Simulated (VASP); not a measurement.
# Ti₃Al: self-consistent run

Ti₃Al, P3m1 (no. 156), 8 atoms in the cell. PBEsol; PAW potentials Ti_sv, Al (PBE set).

The cell is changed on purpose: last atom moved by 0.05 Å along z, cell strained by +1.0% along z.

What the run is for: forces.

## Input

INCAR:
```
SYSTEM = Ti3Al
ALGO     = Normal         ! electronic algorithm
EDIFF    = 1E-8           ! SCF threshold, eV
ENCUT    = 720            ! plane-wave cutoff, eV
GGA      = PS             ! functional
GGA_COMPAT= .FALSE.      
ISIF     = 2              ! what is computed and relaxed
ISMEAR   = 1              ! smearing method
KPAR     = 4            
LASPH    = .TRUE.         ! aspherical terms in the spheres
LCHARG   = .FALSE.        ! write CHGCAR
LREAL    = .FALSE.        ! projectors in reciprocal space
LWAVE    = .FALSE.        ! write WAVECAR
NBANDS   = 71             ! bands
NELM     = 120            ! most SCF steps
PREC     = Accurate       ! precision mode
SIGMA    = 0.05           ! smearing width, eV
```

KPOINTS:
```
Automatic mesh
0
Gamma
  9 9 9
  0 0 0
```

POSCAR:
```
Ti3Al
1.0
    5.7640000000      0.0000000000      0.0000000000
   -2.8820000000      4.9917704274      0.0000000000
    0.0000000000      0.0000000000      4.7106400000
Ti Al
6 2
Direct
    0.1667000000      0.3334000000      0.7500000000
    0.3334000000      0.1667000000      0.2500000000
    0.1667000000      0.8333000000      0.7500000000
    0.8333000000      0.6666000000      0.2500000000
    0.6666000000      0.8333000000      0.7500000000
    0.8333000000      0.1667000000      0.2500000000
    0.6666666700      0.3333333300      0.7500000000
    0.3333333300      0.6666666700      0.2607204100
```

Commands:
```
cat potpaw_PBE.64/Ti_sv/POTCAR potpaw_PBE.64/Al/POTCAR > POTCAR
mpirun -np 4 vasp_std > vasp.out
```

## Result

- Pressure (GPa): -5.39
- Gap on the mesh (eV): 0.000
- Fermi level (eV): 7.925

The largest force is 0.309 eV/A.

VASP 6.6.1 took 472 s on 4 cores (AMD EPYC 7R43 (Zen 3)), a shared host.
